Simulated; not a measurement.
# Stability test of a SrCd cell

Theory: DFT PBE, scalar-relativistic, plane waves, PAW. Settings: cutoff 420 eV, Γ-centred mesh 10×10×10 on the computed 4-atom cell, Gaussian smearing of 0.10 eV; no spin polarisation.

The cell below (4 atoms, Fd-3m (No. 227)) is relaxed within its symmetry. It is a trial structure, and others of SrCd can lie lower.

```
Sr Cd
1.0
     0.00000    3.93249    3.93249
     3.93249    0.00000    3.93249
     3.93249    3.93249    0.00000
Sr Cd
2 2
Direct
  0.50000 0.50000 0.50000
  0.75000 0.75000 0.75000
  0.00000 0.00000 0.00000
  0.25000 0.25000 0.25000
```

For the test a repeat of it with 8 atoms was strained at random by about 1.5 %, the atoms were moved at random (σ = 0.15 Å), and all was relaxed without symmetry on a coarse k mesh with 0.1 eV smearing.

For metals, differences of a few meV/atom aren't resolved.

(1) Does it come back?

Results:

(1) It returns to Fd-3m (No. 227), within 1 meV/atom of the start's energy. No instability shows in this cell, though one random start can't exclude a very soft mode.

Cost: 3 runs of about 4.6 core-minutes in all, on AMD EPYC 9R45 (Zen 5) (shared hosts).